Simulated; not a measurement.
Trial structures of La5N: starts and ends

Computed with DFT PBE, scalar-relativistic, plane waves, PAW. All cells share a 420 eV cutoff and Γ-centred k meshes spaced about 0.3 Å⁻¹ or finer (0.25 for metals, 2π included). No spin polarisation in the final relaxations.

Each guess was relaxed in cell and atoms at zero pressure, within the symmetry of its start. These are static total energies at zero pressure. Coordination counts La atoms around N (those within 1.25 times the shortest such distance or 1.15 times the sum of covalent radii; a plus sign parts nearer from farther groups).

| guess | made from | start group | V start (Å³/atom) | end group | V end (Å³/atom) | coordination at the end | gap on mesh (eV) | E over the lowest end (meV/atom) |
| --- | --- | --- | --- | --- | --- | --- | --- | --- |
| 1 | a cell proposed by chemical analogy | I4/mmm | 26.2 | I4/mmm | 31.2 | N 2+4 | 0 | 20 |
| 2 | a cell proposed by chemical analogy | P-3m1 | 26.2 | P-3m1 | 31.6 | N 6 | 0 | 26 |
| 3 | a cell proposed by chemical analogy | I4/m | 26.2 | I4/m | 32.0 | N 6 | 0 | 15 |
| 4 | a cell proposed by chemical analogy | P-3m1 | 26.2 | P-3m1 | 31.3 | N 3+3 | 0 | 0 |
| 5 | a cell proposed by chemical analogy | R-3m | 26.2 | ? | ? | ? | ? | ? |

Guess 5 as it starts:

```
La N
1.0
     1.80000    1.03923   14.00000
    -1.80000    1.03923   14.00000
     0.00000   -2.07846   14.00000
La N
5 1
Direct
  0.90000 0.90000 0.90000
  0.50000 0.50000 0.50000
  0.30000 0.30000 0.30000
  0.70000 0.70000 0.70000
  0.10000 0.10000 0.10000
  0.00000 0.00000 0.00000
```

Question: Predict the end of this guess and its energy over the lowest end.

Answer: It ends in space group R-3m (No. 166), with a = 3.705 Å, c = 47.937 Å, 31.7 Å³/atom and no gap. It lies 16 meV/atom over the lowest end, within the noise of guess 3 and within the noise of guess 1. Counting La atoms around N, this end has N 6 and the lowest (guess 4) has N 3+3.

```cif
data_structure
_symmetry_space_group_name_H-M 'R-3m:H'
_symmetry_Int_Tables_number 166
_cell_length_a 3.7049
_cell_length_b 3.7049
_cell_length_c 47.9365
_cell_angle_alpha 90.000
_cell_angle_beta 90.000
_cell_angle_gamma 120.000
_cell_volume 569.84
loop_
_atom_site_label
_atom_site_type_symbol
_atom_site_symmetry_multiplicity
_atom_site_Wyckoff_symbol
_atom_site_fract_x
_atom_site_fract_y
_atom_site_fract_z
_atom_site_occupancy
La1 La 6 c 0.00000 0.00000 0.89542 1
La2 La 3 b 0.66667 0.33333 0.83333 1
La3 La 6 c 0.33333 0.66667 0.97050 1
N1 N 3 a 0.00000 0.00000 0.00000 1
```

Formation energies are uncorrected and refer to the elements' standard structures at the same level (N₂ as a molecule).

Question: Is the lowest end bound against the elements?

Answer: Yes: its formation energy is −0.44 eV/atom. Whether it is stable depends on the other phases of the system, which aren't compared here.

The k mesh leaves some 4 meV/atom of noise in the energy of each metallic cell. A magnetic state wasn't ruled out in cells without spin, among them I4/mmm. Cells relaxed within their symmetry can be saddle points. A lower structure may well exist outside this small set. Some candidate types were left out of the draw beforehand, so a known form may be missing.

Cost: 10 of the runs behind this (PBE cell relaxation; inputs of 6 to 12 atoms) took 48 s to 15 min of wall time each (median 2.6 min), on one thread of Intel Xeon Platinum 8259CL (Skylake/Cascade Lake). Launch command: `dft run input.yaml --threads 1 --pin off --max-ram 2560MiB --backend cpu --events-out ev --progress --plain --runs-dir out`. The hosts were shared, so the times are rough. The program was a development build.
